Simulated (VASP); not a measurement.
# MgO: phonon-limited transport

MgO, Fm-3m (no. 225), 2 atoms in the cell. PBE, Boltzmann transport, phonon-limited lifetimes; PAW potentials Mg, O (PBE set).

Dense mesh (KPOINTS_ELPH): 50 × 50 × 50; Supercell: 3 × 3 × 3.

## Input

INCAR.step1:
```
SYSTEM = MgO
ALGO = Normal ; EDIFF = 1E-8
EDIFFG = -0.001 ; EFERMI = MIDGAP
ENCUT = 520 ; GGA = PE
IBRION = 2 ; ISIF = 3
ISMEAR = 0 ; LASPH = .TRUE.
LCHARG = .FALSE. ; LREAL = .FALSE.
LWAVE = .FALSE. ; NELM = 100
NSW = 60 ; PREC = Accurate
SIGMA = 0.01
```

INCAR.step2, as INCAR.step1 but for:
```
- EDIFFG = -0.001
- IBRION = 2
- ISIF = 3
- NSW = 60
+ LEPSILON = .TRUE.
```

INCAR.step3:
```
SYSTEM = MgO
ALGO = Normal ; EDIFF = 1E-7
EFERMI = MIDGAP ; ELPH_POT_GENERATE = .TRUE.
ELPH_POT_LATTICE = 0.0000000000 2.1233369991 2.1233369991 2.1233369991 0.0000000000 2.1233369991 2.1233369991 2.1233369991 0.0000000000 ; ENCUT = 520
GGA = PE ; IBRION = 6
ISMEAR = 0 ; KPAR = 2
LASPH = .TRUE. ; LCHARG = .FALSE.
LREAL = .FALSE. ; LWAVE = .FALSE.
NELM = 100 ; NFREE = 2
NSW = 1 ; PHON_BORN_CHARGES = 1.97935 0.00000 0.00000 0.00000 1.97935 0.00000 0.00000 0.00000 1.97935 -1.97935 0.00000 0.00000 0.00000 -1.97935 0.00000 0.00000 0.00000 -1.97935
PHON_DIELECTRIC = 3.16336 0.00000 0.00000 0.00000 3.16336 0.00000 0.00000 0.00000 3.16336 ; POTIM = 0.015
PREC = Accurate ; SIGMA = 0.01
```

INCAR.step4:
```
SYSTEM = MgO
ALGO = Normal ; EDIFF = 1E-8
EFERMI = MIDGAP ; ELPH_FERMI_NEDOS = 2001
ELPH_ISMEAR = -24 ; ELPH_MODE = TRANSPORT
ELPH_NBANDS = 6 ; ELPH_SCATTERING_APPROX = SERTA
ELPH_SELFEN_CARRIER_DEN = -1e17 1e17 ; ELPH_SELFEN_TEMPS = 200 300 400
ENCUT = 400 ; GGA = PE
ISMEAR = 0 ; KPAR = 8
LASPH = .TRUE. ; LCHARG = .FALSE.
LREAL = .FALSE. ; LWAVE = .FALSE.
NELM = 100 ; NGX = 24
NGY = 24 ; NGZ = 24
PREC = Accurate ; SIGMA = 0.01
TRANSPORT_NEDOS = 501
```

KPOINTS.step1:
```
k-points
0
Gamma
  12 12 12
```

KPOINTS.step2:
```
k-points
0
Gamma
  13 13 13
```

KPOINTS.step3:
```
Automatic mesh
0
Gamma
  2 2 2
  0 0 0
```

KPOINTS.step4:
```
k-points
0
Gamma
  8 8 8
```

KPOINTS_ELPH:
```
Automatic mesh
0
Gamma
  50 50 50
  0 0 0
```

POSCAR.step1:
```
MgO
1.0
    0.0000000000      2.0970013927      2.0970013927
    2.0970013927      0.0000000000      2.0970013927
    2.0970013927      2.0970013927      0.0000000000
Mg O
1 1
Direct
    0.0000000000      0.0000000000      0.0000000000
    0.5000000000      0.5000000000      0.5000000000
```

POSCAR.step2:
```
Mg O
 1.0000000000000000
    -0.0000000000000000    2.1233369991341222    2.1233369991341222
     2.1233369991341222    0.0000000000000000    2.1233369991341222
     2.1233369991341222    2.1233369991341222    0.0000000000000000
 Mg  O
   1   1
Direct
  0.0000000000000000  0.0000000000000000 -0.0000000000000000
  0.5000000000000000  0.5000000000000000  0.5000000000000000
```

POSCAR.step3:
```
Mg O
 1.0000000000000000
     0.0000000000000000    6.3700109974023666    6.3700109974023666
     6.3700109974023666    0.0000000000000000    6.3700109974023666
     6.3700109974023666    6.3700109974023666    0.0000000000000000
 Mg  O
  27  27
Direct
  0.0000000000000000  0.0000000000000000 -0.0000000000000000
  0.0000000000000000  0.0000000000000000  0.3333333333333333
  0.0000000000000000  0.0000000000000000  0.6666666666666666
  0.0000000000000000  0.3333333333333333 -0.0000000000000000
  0.0000000000000000  0.3333333333333333  0.3333333333333333
  0.0000000000000000  0.3333333333333333  0.6666666666666666
  0.0000000000000000  0.6666666666666666 -0.0000000000000000
  0.0000000000000000  0.6666666666666666  0.3333333333333333
  0.0000000000000000  0.6666666666666666  0.6666666666666666
  0.3333333333333333  0.0000000000000000 -0.0000000000000000
  0.3333333333333333  0.0000000000000000  0.3333333333333333
  0.3333333333333333  0.0000000000000000  0.6666666666666666
  0.3333333333333333  0.3333333333333333 -0.0000000000000000
  0.3333333333333333  0.3333333333333333  0.3333333333333333
  0.3333333333333333  0.3333333333333333  0.6666666666666666
  0.3333333333333333  0.6666666666666666 -0.0000000000000000
  0.3333333333333334  0.6666666666666666  0.3333333333333333
  0.3333333333333333  0.6666666666666666  0.6666666666666666
  0.6666666666666666  0.0000000000000000 -0.0000000000000000
  0.6666666666666666  0.0000000000000000  0.3333333333333333
  0.6666666666666666  0.0000000000000000  0.6666666666666666
  0.6666666666666666  0.3333333333333333 -0.0000000000000000
  0.6666666666666666  0.3333333333333335  0.3333333333333332
  0.6666666666666666  0.3333333333333333  0.6666666666666666
  0.6666666666666666  0.6666666666666666 -0.0000000000000000
  0.6666666666666666  0.6666666666666666  0.3333333333333333
  0.6666666666666666  0.6666666666666666  0.6666666666666666
  0.1666666666666667  0.1666666666666667  0.1666666666666667
  0.1666666666666667  0.1666666666666667  0.5000000000000000
  0.1666666666666667  0.1666666666666667  0.8333333333333333
  0.1666666666666667  0.4999999999999999  0.1666666666666666
  0.1666666666666667  0.5000000000000001  0.5000000000000000
  0.1666666666666665  0.4999999999999998  0.8333333333333336
  0.1666666666666666  0.8333333333333331  0.1666666666666667
  0.1666666666666665  0.8333333333333333  0.5000000000000001
  0.1666666666666667  0.8333333333333333  0.8333333333333333
  0.4999999999999998  0.1666666666666667  0.1666666666666667
  0.5000000000000002  0.1666666666666667  0.4999999999999999
  0.4999999999999998  0.1666666666666665  0.8333333333333336
  0.4999999999999999  0.4999999999999999  0.1666666666666666
  0.4999999999999999  0.4999999999999999  0.4999999999999999
  0.5000000000000001  0.5000000000000001  0.8333333333333333
  0.5000000000000002  0.8333333333333334  0.1666666666666666
  0.4999999999999998  0.8333333333333331  0.5000000000000002
  0.5000000000000001  0.8333333333333333  0.8333333333333333
  0.8333333333333331  0.1666666666666666  0.1666666666666667
  0.8333333333333333  0.1666666666666665  0.5000000000000001
  0.8333333333333333  0.1666666666666667  0.8333333333333333
  0.8333333333333334  0.5000000000000002  0.1666666666666666
  0.8333333333333331  0.4999999999999998  0.5000000000000002
  0.8333333333333333  0.5000000000000001  0.8333333333333333
  0.8333333333333333  0.8333333333333333  0.1666666666666667
  0.8333333333333333  0.8333333333333333  0.5000000000000001
  0.8333333333333333  0.8333333333333333  0.8333333333333333
```

Commands (each step's output is kept before the next begins):
```
cat potpaw_PBE.64/Mg/POTCAR potpaw_PBE.64/O/POTCAR > POTCAR
cp INCAR.step1 INCAR
cp KPOINTS.step1 KPOINTS
cp POSCAR.step1 POSCAR
mpirun -np 8 vasp_std > vasp.out
cp CONTCAR POSCAR
cp INCAR.step2 INCAR
cp KPOINTS.step2 KPOINTS
cp POSCAR.step2 POSCAR
mpirun -np 8 vasp_std > vasp.out
cp INCAR.step3 INCAR
cp KPOINTS.step3 KPOINTS
cp POSCAR.step3 POSCAR
mpirun -np 8 vasp_std > vasp.out
cp CONTCAR_ELPH POSCAR
cp INCAR.step4 INCAR
cp KPOINTS.step4 KPOINTS
mpirun -np 8 vasp_std > vasp.out
```

## Result

- Electron mobility at 300 K (cm^2/(V s)): 240
- Hole mobility at 300 K (cm^2/(V s)): 10
- Electrons less holes for that mobility (10^18 cm^-3): 0.10
- Holes less electrons for that mobility (10^18 cm^-3): 0.10
- Seebeck coefficient under electron doping at 300 K (uV/K): -478
- Seebeck coefficient under hole doping at 300 K (uV/K): 841

Transport by carrier density, chemical potential or approximation:

| approximation | T (K) | electrons less holes (cm^-3) | conductivity (S/m) | mobility (cm^2/(V s)) | Seebeck (uV/K) |
|---|---|---|---|---|---|
| SERTA | 300 | -9.76e+16 | 15.7 | 10.1 | 840.9 |
| SERTA | 300 | 1.00e+17 | 384 | 240 | -477.6 |

Limits: The supercell of the potential isn't shown to be converged; mobilities hold at a net 1e+17 electrons or 1e+17 holes per cm3, the lowest densities typed; scattering by impurities isn't included.

VASP 6.6.1 took 2302 s on 8 cores (Intel Xeon Platinum 8559C (Emerald Rapids)), a shared host.
